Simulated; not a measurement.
A set of 12 reactions (hydrolysis), with CCSD(T)/CBS values in kJ/mol:

| reaction | ΔE |
| --- | --- |
| `C[CH2][Cd][F]` + H₂O → `[OH][Cd][F]` + `CC` | -13.3 |
| `CB[SiH2][AlH2]` + H₂O → `CBO` + `[AlH2][SiH3]` | -149.4 |
| `CC[SiH2]P` + H₂O → `CCO` + `[SiH3]P` | 81.3 |
| `C=CC(=O)OC` + H₂O → `COC(=O)O` + `C=C` | 4.7 |
| `[CH3][Mg][Br]` + H₂O → `[OH][Mg][Br]` + CH₄ | -129.4 |
| `[CH3][Cd][F]` + H₂O → `[OH][Cd][F]` + CH₄ | -5.3 |
| `CCCOC(=O)OC` + H₂O → `COC(=O)O` + `CCCO` | 17.4 |
| `N[SiH](F)[SiH2][SiH3]` + H₂O → `N[SiH](F)[SiH2]O` + SiH₄ | -65.4 |
| `[CH3][Mg][Br]` + H₂O → `[CH3][Mg][OH]` + HBr | 93.4 |
| `C[Se][Al]([F])[F]` + H₂O → `[OH][Al]([F])[F]` + `C[SeH]` | -15.8 |
| `CCCCCC1CCCC1` + H₂O → `CCCCO` + `CC1CCCC1` | 45.9 |
| `C[S][GeH]([CH3])[Cl]` + H₂O → `[CH3][GeH]([OH])[Cl]` + CH₃SH | 12.7 |

Program: an electronic-structure code. Geometries: PBE0-D4/def2-TZVP. ΔE: electronic, gas phase. CCSD(T)/CBS is the MP2 limit (def2-TZVPP, def2-QZVPP) plus CCSD(T) − MP2 in def2-TZVPP, frozen cores. This one scheme is used for every species. DFT in def2-TZVPP. B3LYP here is the variant with VWN-RPA as its local correlation; programs differ in this. Elements past krypton have def2 core potentials. For Br, Cd, Ge, Mg, Se outer-core shells are correlated without core-valence functions, which leaves a few kJ/mol of doubt a bond. Scalar relativity is left out up to krypton. One conformer a species, not always the lowest.

(1) Give the mean, mean absolute and largest difference (level minus CCSD(T)/CBS, kJ/mol) for: PBE-D4, r2SCAN-D4, B3LYP-D4, ωB97M-V, B2PLYP, PBE, r2SCAN, B3LYP, HF/def2-TZVPP, SCS-MP2/def2-TZVPP, CCSD/def2-TZVPP, HF/def2-QZVPP, SCS-MP2/def2-QZVPP, MP2/CBS(def2). (Best estimate.)

The largest T1 diagnostic in the set is 0.017, for `[OH][Cd][F]` (customary mark 0.02).

CCSD(T)/CBS is a level of theory with its own doubt, and the functionals carry their triple-zeta basis error, so these figures describe this set and don't rank the functionals.

Answers

(1) Computed: 
```tsv
level	mean	mean absolute	largest
PBE-D4	0.9	6.7	16.3
r2SCAN-D4	-4.9	5.3	-13.1
B3LYP-D4	-5.8	5.8	-13.3
ωB97M-V	-5.3	5.3	-11.3
B2PLYP	-9.2	9.2	-17.6
PBE	-3.2	7.7	-22.4
r2SCAN	-6.3	6.5	-17.5
B3LYP	-12.3	12.3	-29.2
HF/def2-TZVPP	-19.3	22.4	-33.7
SCS-MP2/def2-TZVPP	-6.1	6.7	-15.0
CCSD/def2-TZVPP	-5.2	5.5	-9.5
HF/def2-QZVPP	-20.2	23.1	-33.2
SCS-MP2/def2-QZVPP	-4.9	4.9	-13.7
MP2/CBS(def2)	2.7	4.9	9.5
```

Wall times of runs on species here (2 to 30 atoms): PBE-D4/def2-TZVPP single point (33 runs), 0.25 to 6.5 s each on 2 to 5 threads, plus one NVIDIA H100 GPU for 4 of the runs; r2SCAN-D4/def2-TZVPP single point (33 runs), 0.45 to 8.5 s each on 2 to 5 threads, plus one NVIDIA H100 GPU for 4 of the runs; PBE0-D4/def2-TZVP relaxation (33 runs), 0.8 s to 1.7 min each on 2 to 5 threads, plus one NVIDIA H100 GPU for 4 of the runs; PBE0-D4/def2-TZVP vibrational analysis (29 runs), 0.8 s to 4.4 min each on 2 to 4 threads, plus one NVIDIA H100 GPU for one of the runs. They ran on various AMD EPYC, Arm Neoverse and Intel Xeon processors (where recorded). Some hosts and some GPUs were shared, so the times are rough. The program was a development build.
